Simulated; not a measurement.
**LaInRh (element-swapped structure): how the settings move a single-point run**

How sensitive is a single-point run of LaInRh (element-swapped structure) to its settings? A reference run comes first, then four runs with altered input.

Program: an electronic-structure code. Level of theory: reference: DFT PBE, plane waves, PAW, scalar-relativistic, no spin polarisation. These are calculated values, not measurements.

## Step 1: The system as given

The structure is hexagonal, space group P-62m (No. 189). Conventional cell: a = 7.562 Å, b = 7.562 Å, c = 3.911 Å, α = 90.00°, β = 90.00°, γ = 120.00°. Around Rh (site symmetry -62m) lie 6 In at 2.69 Å. Around In (site symmetry m2m) lie 4 Rh at 2.69 to 2.91 Å. La (site symmetry m2m) has 5 Rh at 3.00 to 3.14 Å and 6 In at 3.23 to 3.36 Å as nearest neighbours. Around Rh (site symmetry -6) lie 3 In at 2.91 Å and 6 La at 3.00 Å.

Structure file:

```
CELL_PARAMETERS angstrom
3.78094 6.54878 0.00000
-3.78094 6.54878 0.00000
0.00000 0.00000 3.91125
ATOMIC_POSITIONS crystal
Rh 0.00000 0.00000 0.50000
In 0.24500 0.75500 0.00000
In 0.75500 0.00000 0.00000
In 0.00000 0.24500 0.00000
La 0.58500 0.41500 0.50000
La 0.41500 0.00000 0.50000
La 0.00000 0.58500 0.50000
Rh 0.33330 0.33340 0.00000
Rh 0.66670 0.66660 0.00000
```

## Step 2: Baseline

File input.yaml:

```yaml
crystal:
  lattice:
    - [3.780939, 6.548779, 0.0]
    - [-3.780939, 6.548779, 0.0]
    - [0.0, 0.0, 3.911248]
  atoms:
    - { symbol: Rh, position: [0.0, 0.0, 0.5] }
    - { symbol: In, position: [0.245, 0.755, 0.0] }
    - { symbol: In, position: [0.755, 0.0, 0.0] }
    - { symbol: In, position: [0.0, 0.245, 0.0] }
    - { symbol: La, position: [0.585, 0.415, 0.5] }
    - { symbol: La, position: [0.415, 0.0, 0.5] }
    - { symbol: La, position: [0.0, 0.585, 0.5] }
    - { symbol: Rh, position: [0.3333, 0.3334, 0.0] }
    - { symbol: Rh, position: [0.6667, 0.6666, 0.0] }
  symmetry: { tolerance: 0.0003 }
kpoints:
  mp_grid: { grid: [3, 3, 5], shift: [0, 0, 0] }
magnetization:
  spin_polarized: false
scf:
  occupations: { method: fermi_dirac }
hamiltonian:
  pseudopotentials: { kind: paw }
  xc: pbe
basis:
  ecutwfc: 420
output:
  forces: true
  stress: true
  eigenvalues: true
  write_density: true
  write_potential: true
  elf: true
  volumetric_format: npy
```

Started as:

```console
dft run input.yaml --threads 1 --pin off --max-ram 2560MiB --backend cpu --events-out ev --progress --plain --runs-dir out
```

The program printed (excerpt; [...] marks lines left out):

```text
Warning: the atoms were moved onto the symmetric positions of the space group found under crystal.symmetry.tolerance 3.0e-4 (fractional; no operation is sought that the atoms, as they stand in a round, miss by more than twice it, and no atom is moved by as much as it), and the run uses [...]
Warning: RAYON_NUM_THREADS=1 ignored (pool sized by the plan → 1); use --threads N
[...]
Pseudopotentials: kind: paw
Pseudopotential: Rh, paw, valence charge 17, recommended cutoff 420 eV (normal), Rh.paw
Pseudopotential: In, paw, valence charge 13, recommended cutoff 420 eV (normal), In.paw
Pseudopotential: La, paw, valence charge 11, recommended cutoff 420 eV (normal), La.paw
Functional definition: PBE
[...]
Crystal: 9 atoms, lattice volume = 193.689 Å³
Basis set: ecut = 420 eV, 3769 PW (Γ), exchange–correlation on 108×108×54 points (8 copies of the dense FFT grid, shifted against one another)
Bands: 74, of which v1, the nominal top of the filled ones, is band 62 counted from 1 (61 counted from 0)
Symmetry: 12 space group operations
Space group: P-62m (ITA 189), of the structure as read, at distance tolerance 1.7e-3 Å
k-points: 9 of 45 (time reversal used)
[...]
SCF iter   1: F=—  HF=-54758.428618 eV  |F-HF|=—  |Δ(HF+E_count)|=         —  Δρ=3.12e-3  dr2=3.68e-2  ethr=1.77e-3  ⟨swp⟩=6.7  Hψ=2535  notcnv=0
[...]
SCF iter   7: F=-54758.426215 eV  HF=-54758.426215 eV  |F-HF|=1.54e-8  |Δ(HF+E_count)|=   8.61e-9  Δρ=2.95e-6  dr2=2.46e-8  ethr=8.13e-11  ⟨swp⟩=15.0  Hψ=5552  notcnv=0
[...]
SCF converged after 7 iterations
Free energy (F): -54758.426215 eV
[...]
E sigma→0 (E₀):  -54758.295915 eV
Entropy (-TS):   -0.260599 eV (-28.955 meV/atom)
Fermi energy:    15.412982 eV
[...]
--- Forces (eV/Å), atoms counted from 1 ---
  atom   1  Rh     0.00000000     0.00000000     0.00000000
  atom   2  In     0.31356351     0.00000000     0.00000000
  atom   3  In    -0.15678175    -0.27155396     0.00000000
  atom   4  In    -0.15678175     0.27155396     0.00000000
  atom   5  La    -0.02257772    -0.00000000     0.00000000
  atom   6  La     0.01128886     0.01955288     0.00000000
  atom   7  La     0.01128886    -0.01955288     0.00000000
  atom   8  Rh    -0.00000000     0.00000000     0.00000000
[...]
--- Stress (GPa, compression-positive) ---
        9.001504       0.000000       0.000000
        0.000000       9.001504       0.000000
        0.000000       0.000000      11.115649
  P = ⅓ Tr σ = 9.7062 GPa (97.062 kbar)
--- Band table (eV; the first three rows and the last of 9) ---
[...]
```

It took 7.2 s on 1 thread of AMD EPYC 9R45 (Zen 5), shared host; peak memory 0.51 GiB.

## Step 3: Variant: eigensolver.kind davidson, pseudopotentials.kind nc, dispersion d3bjatm

input.yaml, as its differences from that of step 2:

```diff
@@ -22,5 +22,7 @@
   occupations: { method: fermi_dirac }
+  eigensolver: { kind: davidson }
 hamiltonian:
-  pseudopotentials: { kind: paw }
+  pseudopotentials: { kind: nc }
   xc: pbe
+  dispersion: d3bjatm
 basis:
```

Started as:

```console
dft run input.yaml --threads 1 --pin off --max-ram 2560MiB --backend cpu --events-out ev --progress --plain --runs-dir out
```

The program printed (excerpt; [...] marks lines left out):

```text
Warning: the atoms were moved onto the symmetric positions of the space group found under crystal.symmetry.tolerance 3.0e-4 (fractional; no operation is sought that the atoms, as they stand in a round, miss by more than twice it, and no atom is moved by as much as it), and the run uses [...]
Warning: basis.ecutwfc = 420 eV is below the records' recommended 1496.626244 eV, and the density's cutoff is lower with it unless basis.ecutrho_ratio is high enough to keep the records' density cutoff: compare with a run at a higher cutoff
Warning: RAYON_NUM_THREADS=1 ignored (pool sized by the plan → 1); use --threads N
[...]
Pseudopotentials: kind: nc
Pseudopotential: Rh, nc, valence charge 17, recommended cutoff 1197.300995 eV (normal), Rh.nc.paw
Pseudopotential: In, nc, valence charge 13, recommended cutoff 952.398519 eV (normal), In.nc.paw
Pseudopotential: La, nc, valence charge 11, recommended cutoff 1496.626244 eV (normal), La.nc.paw
[... 1 set-up line as earlier in the session ...]
[...]
Crystal: 9 atoms, lattice volume = 193.689 Å³
Basis set: ecut = 420 eV, 3769 PW (Γ), exchange–correlation on 108×108×54 points (8 copies of the dense FFT grid, shifted against one another)
[...]
k-points: 9 of 45 (time reversal used)
[...]
SCF iter   1: F=—  HF=-17775.595668 eV  |F-HF|=—  |Δ(HF+E_count)|=         —  Δρ=3.40e-1  dr2=3.23e2  ethr=1.00e-1  ⟨swp⟩=4.0  Hψ=2036  notcnv=0
[...]
SCF iter  12: F=-17731.918313 eV  HF=-17731.918313 eV  |F-HF|=7.74e-8  |Δ(HF+E_count)|=   1.57e-7  Δρ=6.47e-6  dr2=9.41e-8  ethr=1.09e-9  ⟨swp⟩=3.0  Hψ=1300  notcnv=0
[...]
SCF converged after 12 iterations
Free energy (F): -17731.918313 eV
[...]
E sigma→0 (E₀):  -17731.788910 eV
Entropy (-TS):   -0.258806 eV (-28.756 meV/atom)
Fermi energy:    15.896157 eV
[...]
--- Forces (eV/Å), atoms counted from 1 ---
  atom   1  Rh    -0.00000000    -0.00000000     0.00000000
  atom   2  In     0.42265383    -0.00000000     0.00000000
  atom   3  In    -0.21132692    -0.36602896     0.00000000
  atom   4  In    -0.21132692     0.36602896     0.00000000
  atom   5  La    -0.18918687     0.00000000     0.00000000
  atom   6  La     0.09459343     0.16384063     0.00000000
  atom   7  La     0.09459343    -0.16384063     0.00000000
  atom   8  Rh    -0.00000000    -0.00000000     0.00000000
[...]
--- Stress (GPa, compression-positive) ---
        6.454232       0.000000       0.000000
        0.000000       6.454232       0.000000
        0.000000       0.000000       8.207244
  P = ⅓ Tr σ = 7.0386 GPa (70.386 kbar)
--- Band table (eV; the first three rows and the last of 9) ---
[...]
```

Run time: 13 s. Hardware: 1 thread of AMD EPYC 9R45 (Zen 5), shared host; peak memory 0.39 GiB.

After a change of potentials the difference of the totals has no physical meaning; the pressure goes from 9.7 to 7.0 GPa and the largest force goes from 0.31 to 0.42 eV/Å. The dispersion term changed too. The cutoff is far under what these potentials recommend, so these values carry a basis error that can be large. Cost: 12 SCF cycles against 7, 13 s against 7.2 s.

## Step 4: Changing settings: hubbard.sites [{species: La, l: f, u_eff: 4.0}], hubbard.double_counting fll, ecutrho_ratio 9

input.yaml, as its differences from that of step 2:

```diff
@@ -25,4 +25,6 @@
   xc: pbe
+  hubbard: { sites: [{ species: La, l: f, u_eff: 4.0 }], double_counting: fll }
 basis:
   ecutwfc: 420
+  ecutrho_ratio: 9
 output:
@@ -31,5 +33 @@
   eigenvalues: true
-  write_density: true
-  write_potential: true
-  elf: true
-  volumetric_format: npy
```

Started as:

```console
dft run input.yaml --threads 1 --pin off --max-ram 2560MiB --backend cpu --events-out ev --progress --plain --runs-dir out
```

The program printed (excerpt; [...] marks lines left out):

```text
Warning: the atoms were moved onto the symmetric positions of the space group found under crystal.symmetry.tolerance 3.0e-4 (fractional; no operation is sought that the atoms, as they stand in a round, miss by more than twice it, and no atom is moved by as much as it), and the run uses [...]
Warning: RAYON_NUM_THREADS=1 ignored (pool sized by the plan → 1); use --threads N
Rh: projections on atomic orbitals take those of the free atom [Ar 3d10] 4s2 4p6 4d8 5s1, of charge +0.00 (hamiltonian.pseudopotentials.projection_atoms); the dataset's partial waves leave at most 8.9e-6 of an orbital's norm unspanned inside its sphere
In: projections on atomic orbitals take those of the free atom [Kr] 4d10 5s2 5p1, of charge +0.00 (hamiltonian.pseudopotentials.projection_atoms); the dataset's partial waves leave at most 3.8e-6 of an orbital's norm unspanned inside its sphere
[...]
SCF iter  12: F=-54757.432277 eV  HF=-54757.432277 eV  |F-HF|=3.39e-9  |Δ(HF+E_count)|=   4.18e-8  Δρ=1.46e-6  dr2=5.78e-9  ethr=8.13e-11  ⟨swp⟩=15.9  Hψ=4496  notcnv=0
[...]
SCF converged after 12 iterations
Free energy (F): -54757.432277 eV
[...]
E sigma→0 (E₀):  -54757.304944 eV
Entropy (-TS):   -0.254666 eV (-28.296 meV/atom)
Fermi energy:    15.477647 eV
[...]
--- Forces (eV/Å), atoms counted from 1 ---
  atom   1  Rh     0.00000000     0.00000000     0.00000000
  atom   2  In     0.29787244     0.00000000     0.00000000
  atom   3  In    -0.14893622    -0.25796510     0.00000000
  atom   4  In    -0.14893622     0.25796510     0.00000000
  atom   5  La     0.00213565     0.00000000     0.00000000
  atom   6  La    -0.00106783    -0.00184953     0.00000000
  atom   7  La    -0.00106783     0.00184953     0.00000000
  atom   8  Rh    -0.00000000     0.00000000     0.00000000
[...]
--- Stress (GPa, compression-positive) ---
       10.141559       0.000000       0.000000
        0.000000      10.141559       0.000000
        0.000000       0.000000      12.078338
  P = ⅓ Tr σ = 10.7872 GPa (107.872 kbar)
--- Band table (eV; the first three rows and the last of 9) ---
[...]
Occupation matrices written to <dir>
```

Run time: 13 s. Hardware: 1 thread of AMD EPYC 9R45 (Zen 5), shared host; peak memory 0.79 GiB.

Changing the Hubbard U and numerical grids moves the energy by +110.4 meV/atom, and the pressure goes from 9.7 to 10.8 GPa. The U term adds an energy of its own, so the shift says nothing about which run is better.

## Step 5: Variant: xc lda, hubbard.sites [{species: La, l: f, u_eff: 4.0}], hubbard.double_counting amf, ecutwfc 800 eV

input.yaml, as its differences from that of step 2:

```diff
@@ -24,5 +24,6 @@
   pseudopotentials: { kind: paw }
-  xc: pbe
+  xc: lda
+  hubbard: { sites: [{ species: La, l: f, u_eff: 4.0 }], double_counting: amf }
 basis:
-  ecutwfc: 420
+  ecutwfc: "800 eV"
 output:
@@ -31,5 +32 @@
   eigenvalues: true
-  write_density: true
-  write_potential: true
-  elf: true
-  volumetric_format: npy
```

Started as:

```console
dft run input.yaml --threads 1 --pin off --max-ram 2560MiB --backend cpu --events-out ev --progress --plain --runs-dir out
```

The program printed (excerpt; [...] marks lines left out):

```text
Warning: the atoms were moved onto the symmetric positions of the space group found under crystal.symmetry.tolerance 3.0e-4 (fractional; no operation is sought that the atoms, as they stand in a round, miss by more than twice it, and no atom is moved by as much as it), and the run uses [...]
Warning: RAYON_NUM_THREADS=1 ignored (pool sized by the plan → 1); use --threads N
Rh: projections on atomic orbitals take those of the free atom [Ar 3d10] 4s2 4p6 4d8 5s1, of charge +0.00 (hamiltonian.pseudopotentials.projection_atoms); the dataset's partial waves leave at most 8.9e-6 of an orbital's norm unspanned inside its sphere
In: projections on atomic orbitals take those of the free atom [Kr] 4d10 5s2 5p1, of charge +0.00 (hamiltonian.pseudopotentials.projection_atoms); the dataset's partial waves leave at most 3.8e-6 of an orbital's norm unspanned inside its sphere
[...]
SCF converged after 12 iterations
Free energy (F): -53442.428044 eV
[...]
E sigma→0 (E₀):  -53442.297985 eV
Entropy (-TS):   -0.260117 eV (-28.902 meV/atom)
Fermi energy:    15.072119 eV
[...]
DFT+U double counting: amf (around mean field; hamiltonian.hubbard.double_counting)
--- Forces (eV/Å), atoms counted from 1 ---
  atom   1  Rh     0.00000000    -0.00000000     0.00000000
  atom   2  In     0.18817889    -0.00000000     0.00000000
  atom   3  In    -0.09408945    -0.16296770     0.00000000
  atom   4  In    -0.09408945     0.16296770     0.00000000
  atom   5  La    -0.03333804     0.00000000     0.00000000
  atom   6  La     0.01666902     0.02887159     0.00000000
  atom   7  La     0.01666902    -0.02887159     0.00000000
  atom   8  Rh    -0.00000000     0.00000000     0.00000000
[...]
--- Stress (GPa, compression-positive) ---
        0.906376       0.000000       0.000000
       -0.000000       0.906376       0.000000
        0.000000       0.000000       3.047427
  P = ⅓ Tr σ = 1.6201 GPa (16.201 kbar)
--- Band table (eV; the first three rows and the last of 9) ---
[...]
Occupation matrices written to <dir>
```

Run time: 36 s. Hardware: 1 thread of AMD EPYC 9R45 (Zen 5), shared host; peak memory 1.1 GiB.

Total energies don't compare across a change of functional; the pressure goes from 9.7 to 1.6 GPa and the largest force goes from 0.31 to 0.19 eV/Å. The Hubbard U and cutoff changed too.

## Step 6: Changed: mp_grid.shift [0.5, 0.5, 0.5], xc pbesol

input.yaml, as its differences from that of step 2:

```diff
@@ -17,3 +17,3 @@
 kpoints:
-  mp_grid: { grid: [3, 3, 5], shift: [0, 0, 0] }
+  mp_grid: { grid: [3, 3, 5], shift: [0.5, 0.5, 0.5] }
 magnetization:
@@ -24,3 +24,3 @@
   pseudopotentials: { kind: paw }
-  xc: pbe
+  xc: pbesol
 basis:
@@ -31,5 +31 @@
   eigenvalues: true
-  write_density: true
-  write_potential: true
-  elf: true
-  volumetric_format: npy
```

Started as:

```console
dft run input.yaml --threads 1 --pin off --max-ram 2560MiB --backend cpu --events-out ev --progress --plain --runs-dir out
```

The program printed (excerpt; [...] marks lines left out):

```text
Warning: the atoms were moved onto the symmetric positions of the space group found under crystal.symmetry.tolerance 3.0e-4 (fractional; no operation is sought that the atoms, as they stand in a round, miss by more than twice it, and no atom is moved by as much as it), and the run uses [...]
Warning: crystal.symmetry: narrowed to the stabiliser of the k-point mesh — unitary ops 12 → 4; excluded 8 operations that carry a point of the 3×3×5 mesh (shift [0.5, 0.5, 0.5]) off the mesh (the run samples exactly the mesh kpoints.mp_grid names, as under crystal.symmetry.detect: false, [...]
Warning: RAYON_NUM_THREADS=1 ignored (pool sized by the plan → 1); use --threads N
[...]
[... 4 set-up lines as earlier in the session ...]
Functional definition: PBEsol
[...]
Crystal: 9 atoms, lattice volume = 193.689 Å³
[...]
Symmetry: 4 space group operations
k-points: 12 of 45 (time reversal used)
[...]
SCF iter   1: F=—  HF=-54082.691862 eV  |F-HF|=—  |Δ(HF+E_count)|=         —  Δρ=7.94e-3  dr2=1.75e-1  ethr=1.77e-3  ⟨swp⟩=7.4  Hψ=3506  notcnv=0
[...]
SCF iter   7: F=-54082.664996 eV  HF=-54082.664996 eV  |F-HF|=1.15e-8  |Δ(HF+E_count)|=   4.66e-8  Δρ=3.90e-6  dr2=2.74e-8  ethr=8.13e-11  ⟨swp⟩=12.1  Hψ=4645  notcnv=0
[...]
SCF converged after 7 iterations
Free energy (F): -54082.664996 eV
[...]
E sigma→0 (E₀):  -54082.568364 eV
Entropy (-TS):   -0.193265 eV (-21.474 meV/atom)
Fermi energy:    15.217522 eV
[...]
--- Forces (eV/Å), atoms counted from 1 ---
  atom   1  Rh    -0.04947172     0.00000000     0.00000000
  atom   2  In     0.23359534     0.00000000     0.00000000
  atom   3  In    -0.08839669    -0.19485211     0.00000000
  atom   4  In    -0.08839669     0.19485211     0.00000000
  atom   5  La    -0.05690506     0.00000000     0.00000000
  atom   6  La     0.00331835    -0.01305202     0.00000000
  atom   7  La     0.00331835     0.01305202     0.00000000
  atom   8  Rh     0.02144541     0.01128588     0.00000000
[...]
--- Stress (GPa, compression-positive) ---
        3.774253       0.000000       0.000000
        0.000000       3.832252       0.000000
        0.000000       0.000000       6.568472
  P = ⅓ Tr σ = 4.7250 GPa (47.250 kbar)
--- Band table (eV; the first three rows and the last of 12) ---
[...]
```

Wall time 7.1 s (1 thread of AMD EPYC 9R45 (Zen 5), shared host); peak memory 0.54 GiB.

A change of functional puts the total energy on another scale; the pressure goes from 9.7 to 4.7 GPa and the largest force goes from 0.31 to 0.23 eV/Å. The k-point mesh changed too.

## Step 7: Side by side

```tsv
run	ending	energy change	pressure (GPa)	gap (eV)	force (eV/Å)	cycles	time
reference	converged	0	9.7	0.00	0.31	7	7.2 s
1: eigensolver.kind davidson, pseudopotentials.kind nc, dispersion d3bjatm	converged	not comparable	7.0	0.00	0.42	12	13 s
2: hubbard.sites [{species: La, l: f, u_eff: 4.0}], hubbard.double_counting fll, ecutrho_ratio 9	converged	+110.4 meV/atom (U changed: no physical gain or loss)	10.8	0.00	0.30	12	13 s
3: xc lda, hubbard.sites [{species: La, l: f, u_eff: 4.0}], hubbard.double_counting amf, ecutwfc 800 eV	converged	not comparable	1.6	0.00	0.19	12	36 s
4: mp_grid.shift [0.5, 0.5, 0.5], xc pbesol	converged	not comparable	4.7	0.00	0.23	7	7.1 s
```

Times don't compare one to one where runs were asked for different outputs or read a saved state (see the inputs); cycles may leave out searches for a lower state.

Residual by cycle in the longest SCF loop of each run; runs are numbered as in the table. The quantity is the density residual dr2, in eV.

```tsv
cycle	reference	run 1	run 2	run 3	run 4
1	0.0368	323	191	416	0.175
2	0.0111	46.3	40.7	101	0.0228
3	9.5e-4	6.29	4.6	21.7	0.00242
4	6.2e-5	5.49	4.35	2.1	1.4e-4
5	4.9e-6	1.2	0.828	2.06	8.4e-6
6	2.2e-7	0.0332	0.0822	0.0593	6.2e-7
7	2.5e-8	0.0731	0.0373	0.0289	2.7e-8
8	-	0.00218	0.00274	0.00384	-
9	-	1.2e-4	2.9e-4	1.9e-4	-
10	-	4.8e-6	5.5e-6	5.7e-5	-
11	-	1.3e-6	3.3e-7	1.2e-6	-
12	-	9.4e-8	5.8e-9	6.6e-8	-
```

Run 1 ran under the cutoff that the potentials recommend, as the log warns, so basis error is mixed into its values, and swamps them where the cutoff is far short. A changed U is a change of model: its shifts are not errors of convergence.

Caveats on the reference run: it is run without spin, though an odd electron count or open d shells could carry moments; its mesh is coarse for a cell with so small a gap or none; the structure is made up and not relaxed.
